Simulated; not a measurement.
This Al3O2 structure is the end of a relaxation. The cell was found from a structure generator's guess, not taken from experiment.

Theory: DFT PBE, scalar-relativistic, plane waves, PAW. Cutoff 420 eV, Γ-centred mesh, Gaussian smearing, no spin polarisation.

```yaml
crystal:
  lattice:
    - [3.64551, 0.00000, 0.00000]
    - [0.00000, 3.64551, 0.00000]
    - [0.00000, 0.00000, 5.14364]
  atoms:
    - { symbol: Al, position: [0.50000, 0.00000, 0.00000] }
    - { symbol: Al, position: [0.00000, 0.50000, 0.00000] }
    - { symbol: Al, position: [0.50000, 0.50000, 0.50000] }
    - { symbol: O, position: [0.00000, 0.00000, 0.50000] }
    - { symbol: O, position: [0.00000, 0.00000, 0.00000] }
```

Formation energies are uncorrected and refer to the elements' standard structures at the same level (O₂ as a molecule).

Problem. What space group does it have?

Solution. P4/mmm (No. 123). Conventional cell: a = 3.646 Å, c = 5.144 Å. Al on a site of symmetry mmm is surrounded by 2 O at 1.82 Å; Al on a site of symmetry 4/mmm has 4 O at 2.58 Å; O on its first site has 2 O at 2.57 Å and 4 Al at 2.58 Å; around O on its second site lie 4 Al at 1.82 Å and 2 O at 2.57 Å.

Problem. What is its formation energy per atom?

Solution. −0.40 eV/atom.

Problem. Is it a metal?

Solution. Yes, bands cross the Fermi level on the 10×10×8 mesh.

The last run used a 10×10×8 mesh (in the run's order of axes) for its 5-atom cell and Gaussian smearing of 0.10 eV. Weakly bound directions are ill-defined at this level, which has no dispersion term. An odd number of electrons in the primitive cell allows no gap without spin; a larger cell or a magnetic state could open one. Symmetry constrained the relaxation, so the result can be a saddle point. Another cell of Al3O2 relaxed alike, in P-3m1, lies 1.36 eV/atom lower, so this cell isn't the stable form at this level.

Wall-clock times with 5 atoms in the input, where recorded: PBE single point (3 runs), 1.6 to 6 s each; PBE cell relaxation (3 runs), 15 to 48 s each. They ran on one thread of Intel Xeon 6975P-C (Granite Rapids). Launch command: `dft run input.yaml --threads 1 --pin off --max-ram 2560MiB --backend cpu --events-out ev --progress --plain --runs-dir out`. This isn't a like-for-like benchmark. The hosts were shared, so the times are rough. The program was a development build.
